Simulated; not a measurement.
In ZrN (rock salt type) the Zr atom of the primitive cell, with all its periodic images, is moved by 0.06 Å along [111].

```
Zr N
1.0
     0.00000    2.30000    2.30000
     2.30000    0.00000    2.30000
     2.30000    2.30000    0.00000
Zr N
1 1
Cartesian
  0.0346 0.0346 0.0346
  2.3000 2.3000 2.3000
```

Method: HSE06, plane waves, all-electron PAW datasets generated for the crystal, point nucleus.

Cutoff 360 eV; exchange singularity: Wigner-Seitz; k-mesh 4×4×4 Γ-centred; Fermi–Dirac smearing of 0.1 eV; no spin polarisation.

(1) What force results?

## Answers

(1) The force on it along the displacement is -0.6100 eV/Å, a force constant of 10.17 eV/Å². The cell stands under a pressure of -5.8 GPa, which shifts the constant from its value at the relaxed volume.

```
atom  Fx (eV/Å)  Fy (eV/Å)  Fz (eV/Å)
 Zr1    -0.3522    -0.3522    -0.3522
  N2     0.3522     0.3522     0.3522
```

The k-mesh is coarse, so these values belong to this mesh and can lie far from the converged ones.
